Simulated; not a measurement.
Wurtzite TlF (it has left that coordination), relaxed with r2SCAN, was run under altered settings. All numbers are computed, without spin polarisation but where a row says otherwise.

```
CELL_PARAMETERS angstrom
4.61617 0.00000 0.00000
-2.30809 3.99772 0.00000
0.00000 0.00000 5.57921
ATOMIC_POSITIONS crystal
Tl 0.33333 0.66667 0.93728
Tl 0.66667 0.33333 0.43728
F 0.33333 0.66667 0.43772
F 0.66667 0.33333 0.93772
```

The base run's other keys:
```yaml
kpoints:
  mp_grid: { grid: [6, 6, 4] }
hamiltonian:
  xc: r2scan
scf:
  occupations: { method: fixed }
  n_extra_bands: 5
```

It takes 7 iterations with 2607 plane waves at 500 eV and 21 k points, and leaves a mean stress of +0.01 GPa. The gap over this mesh is 3.310 eV. It ran on 4 threads of Arm Neoverse N1 (shared host).

Outcomes, with energy and stress as changes against the base:

| setting | outcome | ΔF (meV/atom) | Δ mean stress (GPa) | gap on the mesh (eV) | iterations | wall time |
| --- | --- | --- | --- | --- | --- | --- |
| basis.ecutwfc: 750 | converged | -3.2 | 0.00 | 3.310 | 7 | 8.3 s |
| scf.mixing.ndim: 30 | converged | 0.0 | 0.00 | 3.311 | 7 | 5.8 s |
| kpoints.mp_grid.grid: [4, 4, 4] | converged | 0.0 | 0.00 | 3.488 | 7 | 3.9 s |
| crystal.symmetry.detect: false | converged | 0.0 | 0.00 | 3.310 | 7 | 20 s |
| scf.n_extra_bands: 0 | converged | 0.0 | 0.00 | 3.310 | 7 | 5.5 s |
| scf.occupations: methfessel_paxton 0.2 | converged | 0.0 | 0.00 | 3.310 | 7 | 6.1 s |
| scf.occupations: methfessel_paxton 0.05 | converged | 0.0 | 0.00 | 3.310 | 7 | 6.1 s |
| scf.mixing.preconditioner: resta | converged | 0.0 | 0.00 | 3.310 | 7 | 6.1 s |
| scf.mixing.ndim: 1 | converged | 0.0 | 0.00 | 3.310 | 21 | 10 s |
| basis.ecutwfc: 600 | converged | -2.2 | 0.00 | 3.310 | 7 | 6 s |
| kpoints.mp_grid.grid: [3, 3, 3] | converged | -1.3 | -0.03 | 3.887 | 7 | 2.8 s |
| basis.ecutwfc: 900 | converged | -3.7 | -0.01 | 3.310 | 7 | 11 s |
| basis.xc_grid: 3 | converged | 0.0 | 0.00 | 3.310 | 7 | 5.8 s |
| magnetization.initial_magnetization: 0.5 | refused | – | – | – | – | 0.21 s |

A dash marks a value that wasn't obtained or can't be compared. Stress is positive in compression. The base took 7.7 s.

- basis.ecutwfc: 750. 4807 plane waves in place of 2607. The free energy moves by -3.2 meV an atom, the mean stress by 0.00 GPa and the gap on the mesh by 0.000 eV (to 3.310). The base cutoff was converged to that degree.
- kpoints.mp_grid.grid: [4, 4, 4]. The free energy moves by 0.0 meV an atom, the mean stress by 0.00 GPa and the gap on the mesh by +0.177 eV (to 3.488). The gap changes mostly because other points are sampled; a mesh that misses a band edge overestimates it. The mesh is too coarse.
- kpoints.mp_grid.grid: [3, 3, 3]. The free energy moves by -1.3 meV an atom, the mean stress by -0.03 GPa and the gap on the mesh by +0.576 eV (to 3.887). The gap changes mostly because other points are sampled; a mesh that misses a band edge overestimates it. The mesh is too coarse.
- basis.ecutwfc: 900. 6363 plane waves in place of 2607. The free energy moves by -3.7 meV an atom, the mean stress by -0.01 GPa and the gap on the mesh by 0.000 eV (to 3.310). The base cutoff was converged to that degree.
- magnetization.initial_magnetization: 0.5. The input is refused before any iteration. Error: inconsistent input (scf.occupations.method, magnetization): a σ = 0 step fill (method: fixed, or a smearing width below the step floor) with no hard lock on the total moment puts the same N_el/2 bands in each spin channel, which gives a total moment of zero, but the starting moments sum to +0.5000 μB […]

Within 1 meV an atom, 0.1 GPa and 0.005 eV of the base stay: scf.mixing.ndim: 30; crystal.symmetry.detect: false; scf.n_extra_bands: 0; scf.occupations: methfessel_paxton 0.2; scf.occupations: methfessel_paxton 0.05; scf.mixing.preconditioner: resta; scf.mixing.ndim: 1; basis.xc_grid: 3.

Spin-orbit coupling is left out; in compounds of Pb, Bi, Tl or Hg it can lower a gap by up to about 1 eV, split its edges or invert the bands.
